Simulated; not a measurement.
# Sr on Mg(0001): change of the work function

How does Sr on the hcp site change the work function of Mg(0001) as the layer fills?

Main program and level: unnamed code; plane-wave DFT, RPBE, built-in PAW, in the first sound run; inputs show where later runs differ.

This is a report of a sequence of runs, with most program output left out.

## Step 1: Set-up

The cell holds 4 atoms: 4 Mg. Cell: a = 3.210 Å, b = 3.210 Å, c = 25.820 Å, α = 90.0°, β = 90.0°, γ = 60.0°. Vacuum lies along c.

## Step 2: The clean slab

The bare slab comes first, as the zero from which every change is counted. The two lowest layers are held at bulk places and the upper ones relax. The dipole correction removes the false field that a one-sided slab makes across the periodic vacuum, so each face gets a flat vacuum level of its own.

input.yaml reads:

```yaml
crystal:
  lattice:
    - [3.21, 0.0, 0.0]
    - [1.605, 2.7799415461, 0.0]
    - [0.0, 0.0, 25.81956]
  atoms:
    - { symbol: Mg, position: [0.6666666667, 0.6666666667, 0.3485729424] }
    - { symbol: Mg, position: [0.0, 0.0, 0.4495243141] }
    - { symbol: Mg, position: [0.6666666667, 0.6666666667, 0.5504756859] }
    - { symbol: Mg, position: [0.0, 0.0, 0.6514270576] }
kpoints:
  mp_grid: { grid: [11, 11, 1] }
hamiltonian:
  xc: rpbe
scf:
  occupations: { method: fermi_dirac, width: 0.1 }
  convergence: { dr2_threshold: 1.0e-08 }
efield:
  axis: 3
  dipole_correction: true
  ramp_position: 0.97
  ramp_width: 0.06
relax:
  f_tol: 0.02
  max_steps: 60
  constraints: [{ sites: [0, 1] }]
output:
  write_potential: true
  write_density: true
  volumetric_format: npy
```

On the command line:

```sh
dft run input.yaml --threads 4 --pin off --max-ram 12288MiB --backend cpu --events-out ev --progress --plain --runs-dir out
```

It took 4.2 s on 4 threads of Arm Neoverse V2, shared host; peak memory 0.46 GiB.

Step by step:

| step | energy less that of the first step (eV) | largest force component (eV/Å) |
| --- | --- | --- |
| 1 | 0.0000 | 0.0713 |
| 2 | -0.0021 | 0.0240 |
| 3 | -0.0023 | 0.0017 |

Forces are held to the 6 operations that the run works with; a distortion that breaks them can't arise in this run.

The atoms that moved most (Å):

| atom | dx | dy | dz | length |
| --- | --- | --- | --- | --- |
| Mg4 | 0.000 | 0.000 | 0.075 | 0.075 |
| Mg3 | 0.000 | 0.000 | 0.017 | 0.017 |

Final coordinates:

```xyz
4
Lattice="3.2100 0.0000 0.0000 1.6050 2.7799 0.0000 0.0000 0.0000 25.8196" Properties=species:S:1:pos:R:3
Mg    3.2100    1.8533    9.0000
Mg    0.0000    0.0000   11.6065
Mg    3.2100    1.8533   14.2299
Mg    0.0000    0.0000   16.8948
```

Numbers from this step:

```
energy at zero smearing   : -7705.9207 eV
work function, upper face : 3.673 eV
dipole along the normal   : 3.61e-4 e·Å
```

Running mean over 2.60652 Å of the planar mean; the ramp of the sawtooth is left out. Electron's electrostatic potential energy less the Fermi level against z:

z (Å), electron's electrostatic potential energy less the Fermi level (eV) and a bar from the least value:
```
      3.5       3.68 ##############################
      4.0       3.68 ##############################
      4.5       3.67 ##############################
      5.0       3.66 ##############################
      5.5       3.63 ##############################
      6.0       3.53 #############################
      6.5       3.24 ############################
      7.0       2.49 #########################
      7.5       0.60 ##################
      8.0      -2.16 ########
      8.5      -3.63 ##
      9.0      -4.06 
      9.5      -4.11 
     10.0      -4.08 
     10.5      -4.07 
     11.0      -4.08 
     11.5      -4.07 
     12.0      -4.04 
     12.5      -4.00 
     13.0      -3.97 #
     13.5      -4.02 
     14.0      -4.05 
     14.5      -4.03 
     15.0      -3.93 #
     15.5      -3.76 #
     16.0      -3.89 #
     16.5      -4.06 
     17.0      -4.01 
     17.5      -3.45 ###
     18.0      -1.63 ##########
     18.5       1.14 ####################
     19.0       2.71 ##########################
     19.5       3.33 #############################
     20.0       3.55 ##############################
     20.5       3.63 ##############################
     21.0       3.66 ##############################
     21.5       3.67 ##############################
     22.0       3.67 ##############################
     22.5       3.67 ##############################
```

The relaxation took 3 steps and lowered the energy by 0.0023 eV; the largest force on the free atoms ends at 0.0017 eV/Å.

The work function of the upper face is 3.67 eV.

## Step 3: The covered slab, k-mesh 4×4×1, coverage 0.111 ML

System of this step: Sr/Mg(0001). The cell holds 37 atoms: 36 Mg and 1 Sr. Cell: a = 9.630 Å, b = 9.630 Å, c = 28.897 Å, α = 90.0°, β = 90.0°, γ = 60.0°. Vacuum lies along c.

The clean slab as it ended is repeated in the plane and the adsorbate is set on one face; the cell's size fixes the coverage, and the k-mesh shrinks with it to keep the sampling density about even. Adsorbate and upper layers relax, since the dipole depends on the height.

input.yaml reads:

```yaml
crystal:
  lattice:
    - [9.6299999999, 0.0, 0.0]
    - [4.815, 8.3398246384, 0.0]
    - [0.0, 0.0, 28.8968363829]
  atoms:
    - { symbol: Mg, position: [0.2222222222, 0.2222222222, 0.3114527791] }
    - { symbol: Mg, position: [0.0, 0.0, 0.4016536566] }
    - { symbol: Mg, position: [0.2222222222, 0.2222222222, 0.4924377978] }
    - { symbol: Mg, position: [0.0, 0.0, 0.584659955] }
    - { symbol: Mg, position: [0.2222222222, 0.5555555556, 0.3114527791] }
    - { symbol: Mg, position: [0.0, 0.3333333333, 0.4016536566] }
    - { symbol: Mg, position: [0.2222222222, 0.5555555556, 0.4924377978] }
    - { symbol: Mg, position: [0.0, 0.3333333333, 0.584659955] }
[... 25 atom lines left out ...]
    - { symbol: Mg, position: [0.6666666667, 0.6666666667, 0.4016536566] }
    - { symbol: Mg, position: [0.8888888889, 0.8888888889, 0.4924377978] }
    - { symbol: Mg, position: [0.6666666667, 0.6666666667, 0.584659955] }
    - { symbol: Sr, position: [0.2222222222, 0.2222222222, 0.6885472209] }
kpoints:
  mp_grid: { grid: [4, 4, 1] }
hamiltonian:
  xc: rpbe
scf:
  occupations: { method: fermi_dirac, width: 0.1 }
  convergence: { dr2_threshold: 1.0e-08 }
efield:
  axis: 3
  dipole_correction: true
  ramp_position: 0.97
  ramp_width: 0.06
relax:
  f_tol: 0.02
  max_steps: 60
  constraints:
    - { sites: [0, 1, 4, 5, 8, 9, 12, 13, 16, 17, 20, 21, 24, 25, 28, 29, 32, 33] }
output:
  bader: true
  write_potential: true
  write_density: true
  volumetric_format: npy
```

It took 5 min on 4 threads; peak memory 8.2 GiB.

The steps of the relaxation:

| step | energy less that of the first step (eV) | largest force component (eV/Å) |
| --- | --- | --- |
| 1 | 0.0000 | 0.1485 |
| 2 | -0.0444 | 0.1241 |
| 3 | -0.0621 | 0.0244 |
| 4 | -0.0626 | 0.0101 |

Forces are held to the 6 operations that the run works with; a distortion that breaks them can't arise in this run.

The atoms that moved most (Å):

| atom | dx | dy | dz | length |
| --- | --- | --- | --- | --- |
| Sr37 | 0.000 | 0.000 | -0.233 | 0.233 |
| Mg12 | 0.000 | -0.024 | 0.130 | 0.132 |
| Mg4 | 0.021 | 0.012 | 0.130 | 0.132 |
| Mg28 | -0.021 | 0.012 | 0.130 | 0.132 |
| Mg16 | 0.000 | -0.039 | -0.110 | 0.117 |
| Mg8 | -0.034 | 0.020 | -0.110 | 0.117 |
| Mg20 | 0.034 | 0.020 | -0.110 | 0.117 |
| Mg35 | 0.000 | 0.000 | 0.079 | 0.079 |

The relaxed structure:

```xyz
37
Lattice="9.6300 0.0000 0.0000 4.8150 8.3398 0.0000 0.0000 0.0000 28.8968" Properties=species:S:1:pos:R:3
Mg    3.2100    1.8533    9.0000
Mg    0.0000    0.0000   11.6065
Mg    3.2100    1.8533   14.2096
Mg    0.0209    0.0121   17.0246
Mg    4.8150    4.6332    9.0000
Mg    1.6050    2.7799   11.6065
Mg    4.8144    4.6573   14.2428
Mg    1.5709    2.7996   16.7851
Mg    6.4200    7.4132    9.0000
Mg    3.2100    5.5599   11.6065
Mg    6.3988    7.4016   14.2428
Mg    3.2100    5.5358   17.0246
Mg    6.4200    1.8533    9.0000
Mg    3.2100    0.0000   11.6065
Mg    6.4406    1.8408   14.2428
Mg    3.2100   -0.0394   16.7851
Mg    8.0250    4.6332    9.0000
Mg    4.8150    2.7799   11.6065
Mg    8.0250    4.6332   14.2830
Mg    4.8491    2.7996   16.7851
Mg    9.6300    7.4132    9.0000
Mg    6.4200    5.5599   11.6065
Mg    9.6512    7.4016   14.2428
Mg    6.4164    5.5620   16.9645
Mg    9.6300    1.8533    9.0000
Mg    6.4200    0.0000   11.6065
Mg    9.6094    1.8408   14.2428
Mg    6.3991    0.0121   17.0246
Mg   11.2350    4.6332    9.0000
Mg    8.0250    2.7799   11.6065
Mg   11.2356    4.6573   14.2428
Mg    8.0250    2.7758   16.9645
Mg   12.8400    7.4132    9.0000
Mg    9.6300    5.5599   11.6065
Mg   12.8400    7.4132   14.3086
Mg    9.6336    5.5620   16.9645
Sr    3.2100    1.8533   19.6641
```

This step gave:

* energy at zero smearing: -72904.0035 eV
* work function, upper face: 2.379 eV
* work function, lower face: 3.666 eV
* dipole along the normal: 0.5711 e·Å
* step between the vacuum levels: -1.287 eV

Running mean over 2.60652 Å of the planar mean; the ramp of the sawtooth is left out. The electron's electrostatic potential energy less the Fermi level by z:

| z (Å) | electron's electrostatic potential energy less the Fermi level (eV) |
| --- | --- |
| 4 | 3.66 |
| 5 | 3.65 |
| 6 | 3.52 |
| 7 | 2.48 |
| 8 | -2.17 |
| 9 | -4.10 |
| 10 | -4.11 |
| 11 | -4.09 |
| 12 | -4.05 |
| 13 | -3.89 |
| 14 | -4.06 |
| 15 | -3.97 |
| 16 | -3.86 |
| 17 | -4.06 |
| 18 | -2.31 |
| 19 | 0.660 |
| 20 | 0.929 |
| 21 | 1.51 |
| 22 | 2.20 |
| 23 | 2.34 |
| 24 | 2.37 |
| 25 | 2.38 |

The relaxation took 4 steps and lowered the energy by 0.063 eV; the largest force on the free atoms ends at 0.010 eV/Å.

The covered face has 2.38 eV, -1.29 eV against the clean one; the bare back face has moved by -0.01 eV, a measure of how thin the slab is.

## Step 4: The covered slab, k-mesh 6×6×1, coverage 0.25 ML

System of this step: Sr/Mg(0001). The cell holds 17 atoms: 16 Mg and 1 Sr. Cell: a = 6.420 Å, b = 6.420 Å, c = 28.897 Å, α = 90.0°, β = 90.0°, γ = 60.0°. Vacuum lies along c.

Another coverage, to see how the dipoles act on each other as their distance changes.

input.yaml reads:

```yaml
crystal:
  lattice:
    - [6.4199999999, 0.0, 0.0]
    - [3.21, 5.5598830922, 0.0]
    - [0.0, 0.0, 28.8968363829]
  atoms:
    - { symbol: Mg, position: [0.3333333333, 0.3333333333, 0.3114527791] }
    - { symbol: Mg, position: [0.0, 0.0, 0.4016536566] }
    - { symbol: Mg, position: [0.3333333333, 0.3333333333, 0.4924377978] }
    - { symbol: Mg, position: [0.0, 0.0, 0.584659955] }
    - { symbol: Mg, position: [0.3333333333, 0.8333333333, 0.3114527791] }
    - { symbol: Mg, position: [0.0, 0.5, 0.4016536566] }
    - { symbol: Mg, position: [0.3333333333, 0.8333333333, 0.4924377978] }
    - { symbol: Mg, position: [0.0, 0.5, 0.584659955] }
    - { symbol: Mg, position: [0.8333333333, 0.3333333333, 0.3114527791] }
    - { symbol: Mg, position: [0.5, 0.0, 0.4016536566] }
    - { symbol: Mg, position: [0.8333333333, 0.3333333333, 0.4924377978] }
    - { symbol: Mg, position: [0.5, 0.0, 0.584659955] }
    - { symbol: Mg, position: [0.8333333333, 0.8333333333, 0.3114527791] }
    - { symbol: Mg, position: [0.5, 0.5, 0.4016536566] }
    - { symbol: Mg, position: [0.8333333333, 0.8333333333, 0.4924377978] }
    - { symbol: Mg, position: [0.5, 0.5, 0.584659955] }
    - { symbol: Sr, position: [0.3333333333, 0.3333333333, 0.6885472209] }
kpoints:
  mp_grid: { grid: [6, 6, 1] }
hamiltonian:
  xc: rpbe
scf:
  occupations: { method: fermi_dirac, width: 0.1 }
  convergence: { dr2_threshold: 1.0e-08 }
efield:
  axis: 3
  dipole_correction: true
  ramp_position: 0.97
  ramp_width: 0.06
relax:
  f_tol: 0.02
  max_steps: 60
  constraints: [{ sites: [0, 1, 4, 5, 8, 9, 12, 13] }]
output:
  bader: true
  dos: { projected: true, e_range: [-8, 4] }
  write_potential: true
  write_density: true
  volumetric_format: npy
  elf: true
```

It took 100 s on 4 threads; peak memory 2.5 GiB; 6.6 min of CPU time.

Relaxation path:

| step | energy less that of the first step (eV) | largest force component (eV/Å) |
| --- | --- | --- |
| 1 | 0.0000 | 0.2225 |
| 2 | -0.0282 | 0.1441 |
| 3 | -0.0452 | 0.0272 |
| 4 | -0.0460 | 0.0122 |
| 5 | -0.0464 | 0.0039 |

Forces are held to the 6 operations that the run works with; a distortion that breaks them can't arise in this run.

The atoms that moved most (Å):

| atom | dx | dy | dz | length |
| --- | --- | --- | --- | --- |
| Mg4 | 0.000 | 0.000 | 0.352 | 0.352 |
| Sr17 | 0.000 | 0.000 | -0.080 | 0.080 |
| Mg8 | -0.005 | 0.003 | -0.070 | 0.071 |
| Mg12 | 0.000 | -0.006 | -0.070 | 0.071 |
| Mg16 | 0.005 | 0.003 | -0.070 | 0.071 |
| Mg11 | 0.000 | -0.019 | 0.025 | 0.031 |
| Mg15 | 0.016 | 0.009 | 0.025 | 0.031 |
| Mg7 | -0.016 | 0.009 | 0.025 | 0.031 |

Numbers from this step:

```yaml
energy_at_zero_smearing: -34374.3996 eV
work_function_upper_face: 2.531 eV
work_function_lower_face: 3.647 eV
dipole_along_the_normal: 0.2200 e·Å
step_between_the_vacuum_levels: -1.115 eV
```

Running mean over 2.60652 Å of the planar mean; the ramp of the sawtooth is left out. Table of electron's electrostatic potential energy less the Fermi level by z:

| z (Å) | electron's electrostatic potential energy less the Fermi level (eV) |
| --- | --- |
| 3.5 | 3.65 |
| 4.0 | 3.65 |
| 4.5 | 3.64 |
| 5.0 | 3.63 |
| 5.5 | 3.60 |
| 6.0 | 3.50 |
| 6.5 | 3.21 |
| 7.0 | 2.46 |
| 7.5 | 0.569 |
| 8.0 | -2.19 |
| 8.5 | -3.67 |
| 9.0 | -4.10 |
| 9.5 | -4.15 |
| 10.0 | -4.12 |
| 10.5 | -4.10 |
| 11.0 | -4.10 |
| 11.5 | -4.09 |
| 12.0 | -4.06 |
| 12.5 | -3.99 |
| 13.0 | -3.94 |
| 13.5 | -4.03 |
| 14.0 | -4.08 |
| 14.5 | -4.07 |
| 15.0 | -3.99 |
| 15.5 | -3.76 |
| 16.0 | -3.74 |
| 16.5 | -4.00 |
| 17.0 | -4.03 |
| 17.5 | -3.69 |
| 18.0 | -2.56 |
| 18.5 | -1.37 |
| 19.0 | -1.23 |
| 19.5 | -1.38 |
| 20.0 | -1.48 |
| 20.5 | -1.27 |
| 21.0 | -0.266 |
| 21.5 | 1.11 |
| 22.0 | 1.86 |
| 22.5 | 2.19 |
| 23.0 | 2.37 |
| 23.5 | 2.45 |
| 24.0 | 2.49 |
| 24.5 | 2.51 |
| 25.0 | 2.52 |
| 25.5 | 2.53 |

The density of states has structure finer than the step of the table below, so its rows give means over 0.5 eV, whole bins alone (the curve runs from -8 to 1.95 eV). Peaks (eV: height): -1.74: 21.8, -0.99: 21.3, 0.15: 23.8, 1.11: 17.6, 1.17: 18.6, 1.56: 19.5, 1.68: 23.2.

Table of density of states by energy, zero at the Fermi level; means over each step:

energy (eV), density of states (states/eV a cell) and a bar:
```
     -7.0        0.0 
     -6.5        0.7 ##
     -6.0        1.5 ###
     -5.5        3.2 #######
     -5.0        3.3 #######
     -4.5        3.4 #######
     -4.0        4.9 ##########
     -3.5        3.8 ########
     -3.0        6.8 ##############
     -2.5        4.7 ##########
     -2.0        8.0 #################
     -1.5        7.0 ###############
     -1.0        8.3 ##################
     -0.5        6.8 ###############
      0.0       10.5 ######################
      0.5        8.8 ###################
      1.0       11.8 #########################
      1.5       14.2 ##############################
```

Projected DOS per atom over height of the atomic layer and energy from the Fermi level. Layers: Mg4 Mg4 Mg4 Mg4 Sr from below.

Values in states/eV, 22 rows by 5 columns, each cell a mean:
```
0.09 0.09 0.09 0.07 0.05
0.12 0.12 0.09 0.06 0.12
0.19 0.15 0.14 0.15 0.16
0.16 0.10 0.14 0.20 0.49
0.13 0.13 0.13 0.18 0.98
0.13 0.15 0.13 0.12 0.50
0.26 0.19 0.20 0.28 0.51
0.21 0.27 0.25 0.16 0.52
0.40 0.30 0.30 0.40 0.22
0.29 0.26 0.26 0.28 0.19
0.36 0.32 0.33 0.36 0.19
0.28 0.25 0.26 0.29 0.10
0.26 0.24 0.26 0.28 0.06
0.29 0.24 0.25 0.32 0.05
0.19 0.21 0.22 0.20 0.04
0.17 0.21 0.20 0.19 0.02
0.16 0.24 0.23 0.18 0.01
0.05 0.15 0.14 0.05 0.00
0.03 0.10 0.09 0.03 0.00
0.00 0.00 0.00 0.00 0.00
0.00 0.00 0.00 0.00 0.00
0.00 0.00 0.00 0.00 0.00
```
Columns: height of the atomic layer (Å) from 9 to 19.8 (not evenly spaced); rows upwards: energy from the Fermi level (eV) from -7.96 to 1.95.

Electrostatic potential energy in the ca plane at fractional y = 0.330, with atoms of Mg and Sr within 0.2 Å of it. With pseudopotentials it is smooth inside the atoms' cores, unlike the true potential.

Ten even steps from '0' (-48 eV) to '9' (4 eV), each cell a mean:
```
99999999876689999999999999999999999999999999
99999999740058999999999999999999999999999999
99999999710028999999999999999999999999999999
99999999730058999999999999999999999999999999
99999999875678999999999999999999999999999999
99888999998899998889999999999999999999999999
99888899999999998888999999999999999999999999
99888899999999998888999988888999999999999999
99988999987889999889999875568899999999999999
99999999853478999999998730036899999999999999
99999998710048999999998500004889999999999999
99999998610048999999998500004889999999999999
99999999852378999999998720026899999999999999
99988999987789999889999875568899999999999999
99888899999999998888999988888999999999999999
99888899999999998888999999999999999999999999
99888999998899998889999999999999999999999999
```
Columns run along c (16.0 Å, from fractional 0.36 to 0.92 of the cell; values clipped at the 3rd and 97th percentile), rows up along a (6.4 Å). Atoms in or near the plane, at fractional coordinates: Mg at (0.49, 0.33), Mg at (0.49, 0.84), Sr at (0.69, 0.33).

Valence density in the ca plane at fractional y = 0.330, with atoms of Mg and Sr within 0.2 Å of it. It is the smooth field of the valence electrons, not physical close to the nuclei.

Values in units of 1e0 e/Å³, 9 rows by 16 columns, each cell a mean:
```
0.1 0.1 0.1 1.7 1.3 0.1 0.1 0.1 0.0 0.0 0.0 0.0 0.0 0.0 0.0 0.0
0.1 0.1 0.1 7.8 6.0 0.1 0.1 0.1 0.0 0.0 0.0 0.0 0.0 0.0 0.0 0.0
0.1 0.1 0.1 0.4 0.4 0.1 0.1 0.1 0.0 0.0 0.0 0.0 0.0 0.0 0.0 0.0
0.1 0.1 0.1 0.1 0.1 0.1 0.1 0.1 0.0 0.0 0.0 0.0 0.0 0.0 0.0 0.0
0.1 0.1 0.1 0.2 0.2 0.1 0.1 0.1 0.2 0.7 0.1 0.0 0.0 0.0 0.0 0.0
0.1 0.1 0.1 7.3 4.1 0.1 0.1 0.1 0.8 2.3 0.7 0.0 0.0 0.0 0.0 0.0
0.1 0.1 0.1 3.7 2.1 0.1 0.1 0.1 0.6 2.1 0.5 0.0 0.0 0.0 0.0 0.0
0.1 0.1 0.1 0.1 0.1 0.1 0.1 0.1 0.1 0.3 0.1 0.0 0.0 0.0 0.0 0.0
0.1 0.1 0.1 0.1 0.1 0.1 0.1 0.1 0.0 0.0 0.0 0.0 0.0 0.0 0.0 0.0
```
Columns run along c (16.0 Å, from fractional 0.36 to 0.92 of the cell), rows up along a (6.4 Å). Atoms in or near the plane, at fractional coordinates: Mg at (0.49, 0.33), Mg at (0.49, 0.84), Sr at (0.69, 0.33).

ELF in the ca plane at fractional y = 0.330, with atoms of Mg and Sr within 0.2 Å of it. It is the smooth field of the valence electrons, not physical close to the nuclei.

Ten even steps from '0' (0.00) to '9' (0.84), each cell a mean:
```
66545665201103665456775432223343321000000000
67777764134421567778765432222222110000000000
67888773143330467888765322222221110000000000
67887764134421567788765432222222110000000000
66655665212103565556775432223333221000000000
54211356532245642113676431112345432110000000
53100245666666531002575310001246664321000000
53100256655566541012664112210025776531100000
65323465311125653235752158863113788642100000
67766764123312566667741599997202688753210000
67888773143421567777632794499412589864210000
67888773143431567777632793399412589864210000
67777764124312566677731599997202688753210000
65433565311125654335752268973113788643100000
53100256654566541013663112310025776532100000
53100245666666531002575310000246664321000000
54211356532346642113676431112355542110000000
```
Columns run along c (16.0 Å, from fractional 0.36 to 0.92 of the cell), rows up along a (6.4 Å). Atoms in or near the plane, at fractional coordinates: Mg at (0.49, 0.33), Mg at (0.49, 0.84), Sr at (0.69, 0.33).

The relaxation took 5 steps and lowered the energy by 0.046 eV; the largest force on the free atoms ends at 0.0039 eV/Å.

By hand: a sheet of dipoles makes a step −p/(ε₀A) in the electron's potential. With e/ε₀ = 180.95 V·Å, p = 0.2200 e·Å and A = 35.69 Å², that is −180.95 × (0.2200) / 35.69 = -1.115 eV, and the two vacuum levels of the run differ by -1.115 eV.

The covered face has 2.53 eV, -1.14 eV against the clean one; the bare back face has moved by -0.03 eV, a measure of how thin the slab is.

## Step 5: Work function against coverage

This step: plane-wave DFT, RPBE, built-in PAW; work function against coverage.

The runs are now put side by side.

Numbers from this step:

| Quantity | Value |
| --- | --- |
| work function of the clean face | 3.673 eV |
| largest change of the work function | -1.294 eV |

The work function of the covered face by coverage:

| coverage (adsorbates/nm²) | work function of the covered face (eV) |
| --- | --- |
| 0.00 | 3.67 |
| 1.25 | 2.38 |
| 2.80 | 2.53 |

The dipole per adsorbate comes from the change of the cell's dipole. Coverage, by row:

| coverage (1/nm²) | coverage (ML) | work function (eV) | change (eV) | dipole per adsorbate, positive end outwards (debye) | mean height of the added atoms over the highest substrate atom (Å) |
| --- | --- | --- | --- | --- | --- |
| 1.245 | 0.1111 | 2.379 | -1.294 | 2.728 | 2.639 |
| 2.802 | 0.25 | 2.531 | -1.141 | 1.05 | 2.57 |

[end of part 1 of 2]

[Logs are printed without paths, hosts, clocks, repeated set-up lines and the standing remarks that a program may print on its own settings, such as how far it seeks lower states.]

[Hosts, paths, dates, database ids (printed as entryN), source tags and the programs' standing remarks are cut or masked in the printed files.]

[Maps of the electrostatic potential energy from the program leave out the sawtooth potential of an applied field or a dipole correction, so their vacuum need not be flat; planar profiles and work functions include it.]

[The density of states shown here was stored with 400 of the rows of the run's finer table, so its peaks can read low, often by over a quarter, or be missed, and its means over a window can be off by a tenth or more.]
